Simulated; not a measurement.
Computed with DFT PBE, scalar-relativistic, plane waves, PAW. Settings: cutoff 420 eV, Γ-centred meshes spaced at most about 0.3 Å⁻¹, and about 0.25 Å⁻¹ or finer for metals (2π included), Gaussian smearing. No spin polarisation in the final relaxations.

Temperature and zero-point effects are left out. All come from trial cells, and lower structures may exist.

Task: Order these relaxed structures of RbYAl₃ by energy, lowest first, with the energy over the lowest of them.
A.

```
Rb Y Al
1.0
     7.21894    0.00000    0.00000
    -3.60947    6.25179    0.00000
     0.00000    0.00000    6.95212
Rb Y Al
2 2 6
Direct
  0.33333 0.66667 0.75000
  0.66667 0.33333 0.25000
  0.00000 0.00000 0.00000
  0.00000 0.00000 0.50000
  0.20916 0.41833 0.25000
  0.79084 0.20916 0.75000
  0.58167 0.79084 0.25000
  0.79084 0.58167 0.75000
  0.20916 0.79084 0.25000
  0.41833 0.20916 0.75000
```

B.

```
Rb Y Al
1.0
     5.78621    0.00000    0.00000
     0.00000    5.78621    0.00000
     0.00000    0.00000    5.78621
Rb Y Al
1 1 3
Direct
  0.00000 0.00000 0.00000
  0.50000 0.50000 0.50000
  0.50000 0.50000 0.00000
  0.50000 0.00000 0.50000
  0.00000 0.50000 0.50000
```

C.

```
Rb Y Al
1.0
     3.23144   -6.10104    0.00000
     3.23144    6.10104    0.00000
     0.00000    0.00000    7.03789
Rb Y Al
2 2 6
Direct
  0.60375 0.39625 0.26152
  0.39625 0.60375 0.76152
  0.95355 0.04645 0.98564
  0.04645 0.95355 0.48564
  0.80392 0.19608 0.61624
  0.12227 0.43056 0.31822
  0.43056 0.12227 0.81822
  0.19608 0.80392 0.11624
  0.87773 0.56944 0.81822
  0.56944 0.87773 0.31822
```

D.

```
Rb Y Al
1.0
     5.85012    0.00000    0.00000
    -2.92506    5.06635    0.00000
     0.00000    0.00000    7.37153
Rb Y Al
1 1 3
Direct
  0.00000 0.00000 0.50000
  0.00000 0.00000 0.00000
  0.50000 0.00000 0.00000
  0.00000 0.50000 0.00000
  0.50000 0.50000 0.00000
```

Result: C (0 meV/atom), A (111 meV/atom), D (185 meV/atom), B (530 meV/atom). Forms: C Cmc2_1; A P6_3/mmc; D P6/mmm; B antiperovskite type, Pm-3m. Counting all near atoms (those within 1.25 times the shortest distance at each site; a plus sign parts nearer from farther groups; a slash parts the counts of unlike sites): C has Rb 11+6, Y 6+4, Al 3+2/4+2; A has Rb 12+6, Y 6+2, Al 2+2; D has Rb 2, Y 6, Al 6; B has Rb 12+8, Y 6, Al 2. Even the lowest lies +0.19 eV/atom against the elements.

A magnetic state wasn't ruled out in cells without spin, among them Pm-3m. Cells relaxed within their symmetry can be saddle points. The Cmc2_1 cell of RbYAl3 came from shaking the P6_3/mmc one. Some types were kept out of the candidates beforehand, so the set may lack a known form.

Time and hardware: 4 of the runs behind this (PBE cell relaxation; inputs of 5 to 10 atoms) took 12 s to 4.3 min of wall time each, on one thread of Intel Xeon 6975P-C (Granite Rapids). Launch command: `dft run input.yaml --threads 1 --pin off --max-ram 2560MiB --backend cpu --events-out ev --progress --plain --runs-dir out`. The hosts were shared with other jobs. The program was a development build.
